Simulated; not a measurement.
Theory: DFT PBE, scalar-relativistic, plane waves, PAW. All cells share a 420 eV cutoff and Γ-centred k meshes spaced at most about 0.3 Å⁻¹ (about 0.25 or finer for metals, 2π included). No spin polarisation.

Temperature and zero-point effects are left out.

Task: Order these relaxed structures of Al₃B₂W by energy, lowest first, with the energy over the lowest of them.
1.

```xyz
6
Lattice="2.9731 0.0000 0.0000 -1.4866 2.5748 0.0000 0.0000 0.0000 9.9169" Properties=species:S:1:pos:R:3 pbc="T T T"
Al    0.0000    0.0000    8.1780
Al    0.0000    1.7165    3.8026
Al    1.4866    0.8583    6.0267
B     0.0000    1.7165    9.8901
B     1.4866    0.8583    0.0238
W     0.0000    0.0000    1.6312
```

2.

```xyz
6
Lattice="3.0258 0.0000 0.0000 0.0000 1.6852 7.0297 0.0000 -1.6852 7.0297" Properties=species:S:1:pos:R:3 pbc="T T T"
Al    1.5129    0.0000   11.2565
Al    0.0000    0.0000    5.7858
Al    1.5129    0.0000    8.3391
B     0.0000    0.0000    0.4310
B     1.5129    0.0000   13.5592
W     0.0000    0.0000    2.8064
```

3.

```xyz
6
Lattice="3.0929 0.0000 0.0000 0.0000 1.6341 6.9947 0.0000 -1.6341 6.9947" Properties=species:S:1:pos:R:3 pbc="T T T"
Al    0.0000    0.0000    2.7749
Al    1.5464    0.0000   11.1881
Al    1.5464    0.0000    8.2113
B     0.0000    0.0000    0.4841
B     1.5464    0.0000   13.5436
W     0.0000    0.0000    5.7663
```

4.

```xyz
6
Lattice="4.6393 -1.6184 0.0000 4.6393 1.6184 0.0000 -3.9747 0.0000 4.8357" Properties=species:S:1:pos:R:3 pbc="T T T"
Al    2.0301    0.0000    4.1012
Al    3.3138    0.0000    0.7485
Al   -0.6795    0.0000    2.8536
B     4.8377    0.0000    4.0729
B     0.4126    0.0000    0.7308
W     5.9971    0.0000    2.0002
```

Result: 4 (0 meV/atom), 1 (18 meV/atom), 3 (72 meV/atom), 2 (91 meV/atom). Forms: cell 4 Cm; cell 1 P3m1; cell 3 Amm2; cell 2 Amm2. Counting B atoms around Al and W (those within 1.25 times the shortest such distance or 1.15 times the sum of covalent radii, 1.27 where that leaves under three; a plus sign parts nearer from farther groups; the shortest distance is added where it exceeds 1.18 times the sum of covalent radii; a slash parts the counts of unlike sites): cell 4 has Al 3/4+1, W 3; cell 1 has Al 4 from 3.8 Å/4 from 3.9 Å/6 from 2.4 Å, W 6; cell 3 has Al 1/6, W 6; cell 2 has Al 1/6/6 from 2.4 Å, W 1. Cell 4 holds B–B pairs (shortest 1.73 Å); cell 1 holds B–B nets (shortest 1.72 Å); cell 3 holds B–B chains (shortest 1.80 Å); cell 2 holds B–B chains (shortest 1.78 Å). All come from invented guesses.

For metals, differences of a few meV/atom aren't resolved. These runs have no spin–orbit coupling, which can matter for W. Cells relaxed within their symmetry can be saddle points. Some candidate types were left out of the draw beforehand, so a known form may be missing.
